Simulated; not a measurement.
**What a trial cell of Mn2FeSbO6 relaxes into**

These are results of an electronic-structure code, DFT PBE, scalar-relativistic, plane waves, PAW, not measurements. Cutoff 420 eV, Γ-centred k mesh, Gaussian smearing, collinear spin, first started from parallel moments.

Mn2FeSbO6 was placed on the sites of a reported K2NaCrF6 cell (Fm-3m, No. 225), with Fe in place of Na, Sb in place of Cr, Mn in place of K, O in place of F, at a guessed volume.

```yaml
crystal:
  lattice:
    - [0.00000, 3.80140, 3.80140]
    - [3.80140, 0.00000, 3.80140]
    - [3.80140, 3.80140, 0.00000]
  atoms:
    - { symbol: Mn, position: [0.25000, 0.25000, 0.25000] }
    - { symbol: Mn, position: [0.75000, 0.75000, 0.75000] }
    - { symbol: Fe, position: [0.50000, 0.50000, 0.50000] }
    - { symbol: Sb, position: [0.00000, 0.00000, 0.00000] }
    - { symbol: O, position: [0.77070, 0.22930, 0.22930] }
    - { symbol: O, position: [0.22930, 0.77070, 0.22930] }
    - { symbol: O, position: [0.22930, 0.77070, 0.77070] }
    - { symbol: O, position: [0.77070, 0.22930, 0.77070] }
    - { symbol: O, position: [0.22930, 0.22930, 0.77070] }
    - { symbol: O, position: [0.77070, 0.77070, 0.22930] }
```

Cell and atoms relax at zero pressure; the relaxation can't lower the symmetry of the start. After a coarse first stage the cell is made exact in the group found at 0.06 Å.

Energies over the elements count from the elements' standard structures at the same level (O₂ as a molecule), with no empirical corrections.

(1) Describe the relaxed structure.

(2) What are its volume, energy, gap and moment?

Results:

(1) It keeps Fm-3m (No. 225). Conventional cell: a = 7.833 Å. Mn is coordinated by 12 O at 2.77 Å; Fe is coordinated by 6 O at 1.96 Å; Sb has 6 O at 1.96 Å; O has 1 Fe at 1.96 Å and 1 Sb at 1.96 Å.

Space group Fm-3m (No. 225). a = 7.833 Å, b = 7.833 Å, c = 7.833 Å, α = 90.00°, β = 90.00°, γ = 90.00°
```tsv
atom	site	symmetry	x	y	z
Mn	8c	-43m	0.2500	0.7500	0.7500
Fe	4b	m-3m	0.5000	0.0000	0.0000
Sb	4a	m-3m	0.0000	0.0000	0.0000
O	24e	4m.m	0.2501	0.0000	0.0000
```

(2) The volume per atom is 12.01 Å³. The density is 5.30 g/cm³ and the energy over the elements is -0.87 eV/atom. The gap on the 8×8×8 mesh is 0 eV (a metal). The net moment per atom is 0.50 μB. The largest site moment is 4.59 μB.

The final run used a 8×8×8 mesh on its 10-atom cell and 0.10 eV smearing. For metals, differences of a few meV/atom aren't resolved. Spin–orbit coupling is left out. Symmetry constrained the relaxation, so the result can be a saddle point. The steps took of the order of 5 core-minutes in all.